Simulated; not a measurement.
# Relaxing BaO in the rocksalt structure

**What was measured.** A printed reference work, textbook reports, for a bulk crystal of BaO: lattice constant a 5.539 Å.

The computed numbers are results of r²SCAN, scalar-relativistic (no spin polarisation) in a plane-wave PAW code at 500 eV, 8×8×8 k-mesh, Gaussian smearing of 0.05 eV; PAW files: the program's generated set soft_2.

The compound is reported in the structure type of the start.

Starting cell:

```
Ba O
1.0
     0.00000    2.75914    2.75914
     2.75914    0.00000    2.75914
     2.75914    2.75914    0.00000
Ba O
1 1
Direct
  0.50000 0.50000 0.50000
  0.00000 0.00000 0.00000
```

The runs in order:

```
run        level  k-mesh        kind  V (Å³/atom)  P (GPa)  E − E(final) (meV/atom)  gap on the mesh (eV)
  1  PBE, 420 eV   6×6×6  fixed cell        21.00      2.2                        –                  2.00
  2  PBE, 420 eV   6×6×6  fixed cell        21.32      1.1                        –                  2.05
  3  PBE, 420 eV   6×6×6  fixed cell        21.64      0.0                        –                  2.10
  4       r²SCAN   8×8×8  fixed cell        21.64     -1.2                      1.3                  2.43
  5       r²SCAN   8×8×8  fixed cell        21.47     -0.6                      0.3                  2.40
  6       r²SCAN   8×8×8  fixed cell        21.30      0.0                      0.0                  2.38
```

The final structure (symmetry read at 0.01 Å). It takes space group Fm-3m (No. 225, cubic). The conventional cell has a = 5.544 Å, b = 5.544 Å, c = 5.544 Å, α = 90.00°, β = 90.00°, γ = 90.00°. Ba (site symmetry m-3m) is surrounded by 6 O at 2.77 Å. Around O (site symmetry m-3m) lie 6 Ba at 2.77 Å. (Shells end 15 % past the nearest neighbour.)

At the final geometry the gap, band path included, is 2.38 eV. The equation of state gives B0 = 76 GPa and B0′ = 4.6. The elastic tensor is positive definite (smallest eigenvalue 35 GPa). Against the elements' standard states, run alike and uncorrected, the formation energy is -2.76 eV/atom. 

**Reading the result.**

Formal charges Ba²⁺, O²⁻ balance and leave closed shells on every ion, so a band insulator is expected, and the gap is 2.38 eV.

Shannon's ionic radii give a check on the bond lengths: Ba²⁺ with 6 neighbours 1.35 Å + O²⁻ 1.40 Å = 2.75 Å against a computed mean of 2.77 Å. Sums and bonds agree within 3 %, so ion sizes set the bond lengths.

Bader charges against formal ones: Ba +1.48 (+2), O −1.48 (−2). The cations give up 74 % of the formal charge; Bader charges stay under formal ones because the anions' density reaches into the cations' basins.

**Against experiment.** A measured lattice constant a of BaO is 5.539 Å (a printed reference work, textbook); the calculated 5.544 Å misses it by +0.1 %. The calculation is for a static lattice, without zero-point motion or thermal expansion.

Kohn–Sham gaps of semilocal functionals lie under measured ones, often by a third or more. Scalar-relativistic only: spin–orbit splittings of the heavy atoms' levels are missing.

Wall time of the runs with 2 atoms in the input, where recorded: PBE single point (3 runs), 0.43 to 0.44 s each; r2SCAN single point (9 runs), 1.1 to 4.7 s each; r2SCAN elastic-constant run, 9.4 s. They ran on 4 threads of Arm Neoverse V1. Launch command: `dft run input.yaml --threads 4 --pin off --max-ram 7168MiB --backend cpu --events-out ev --progress --plain --runs-dir out`. The times give a sense of scale, and aren't a controlled comparison. The hosts were shared, and the program was a development build.
